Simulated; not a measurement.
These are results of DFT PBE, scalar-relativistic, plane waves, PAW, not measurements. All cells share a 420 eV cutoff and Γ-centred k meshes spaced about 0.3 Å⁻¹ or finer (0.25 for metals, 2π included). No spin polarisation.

Relaxed structures of MgReP₃, with energies over the first row. Coordination counts P atoms around Mg and Re (those within 1.25 times the shortest such distance or 1.15 times the sum of covalent radii; a plus sign parts nearer from farther groups).

```json
{"#": "1", "form": "R3m", "sites": "Mg 3a; Re 3a; P 9b", "V (Å³/atom)": "18.4", "coordination": "Mg 3+6, Re 3+3", "ΔE (meV/atom)": "0"}
{"#": "2", "form": "R3m", "sites": "Mg 3a; Re 3a; P 9b", "V (Å³/atom)": "18.3", "coordination": "Mg 3+6, Re 6", "ΔE (meV/atom)": "175"}
```

A further structure, relaxed alike:

```cif
data_structure
_symmetry_space_group_name_H-M 'P 1'
_symmetry_Int_Tables_number 1
_cell_length_a 7.9051
_cell_length_b 7.9051
_cell_length_c 7.9051
_cell_angle_alpha 40.429
_cell_angle_beta 40.429
_cell_angle_gamma 40.429
_cell_volume 187.34
loop_
_atom_site_label
_atom_site_type_symbol
_atom_site_fract_x
_atom_site_fract_y
_atom_site_fract_z
_atom_site_occupancy
Mg1 Mg 0.84196 0.84196 0.84196 1
Mg2 Mg 0.15804 0.15804 0.15804 1
Re1 Re 0.50000 0.50000 0.50000 1
Re2 Re 0.00000 0.00000 0.00000 1
P1 P 0.26602 0.65821 0.26602 1
P2 P 0.26602 0.26602 0.65821 1
P3 P 0.65821 0.26602 0.26602 1
P4 P 0.73398 0.34180 0.73398 1
P5 P 0.34180 0.73398 0.73398 1
P6 P 0.73398 0.73398 0.34180 1
```

Q: Where does it fall in the ranking, and at what energy?

A: It falls between rows 1 and 2, 143 meV/atom above row 1, with space group R-3m (No. 166) and 18.7 Å³/atom. Counting P atoms around Mg and Re, this cell has Mg 3, Re 6 and row 1 has Mg 3+6, Re 3+3. This cell and row 1 both hold P–P units of three or more atoms. Around Mg lie 3 P at 2.81 Å, 3 Re at 3.16 Å, 3 Mg at 3.18 Å, 1 Re at 3.44 Å and 6 P at 3.67 Å; Re on its first site is surrounded by 6 P at 2.56 Å and 6 Mg at 3.16 Å; Re on its second site has 6 P at 2.36 Å and 2 Mg at 3.44 Å; around P lie 2 P at 2.14 Å, 1 Re at 2.36 Å, 1 Re at 2.56 Å, 1 Mg at 2.81 Å, 4 P at 3.32–3.36 Å and 2 Mg at 3.67 Å.

These runs have no spin–orbit coupling, which can matter for Re. Trial moments fell under 0.15 μB along the way in R3m and R-3m; another start might hold them. With atoms moved at random, row 1 came back, yet its phonons dip to 13i cm⁻¹, so its stability is open. Other cells relaxed within their symmetry can be saddle points.

Wall times, where recorded: PBE single point (3 runs, 5 to 10 atoms), 26 to 73 s each on one thread; PBE cell relaxation (3 runs, 5 to 10 atoms), 18 to 89 s each on one thread; PBE phonon run, 3.4 min on 3 threads. They ran on Arm Neoverse V1. Launch command of the longest: `dft run input.yaml --threads 3 --pin off --max-ram 7680MiB --backend cpu --events-out ev --progress --plain --runs-dir out`. Each time covers all that its run computed. The hosts were shared with other jobs. The program was a development build.
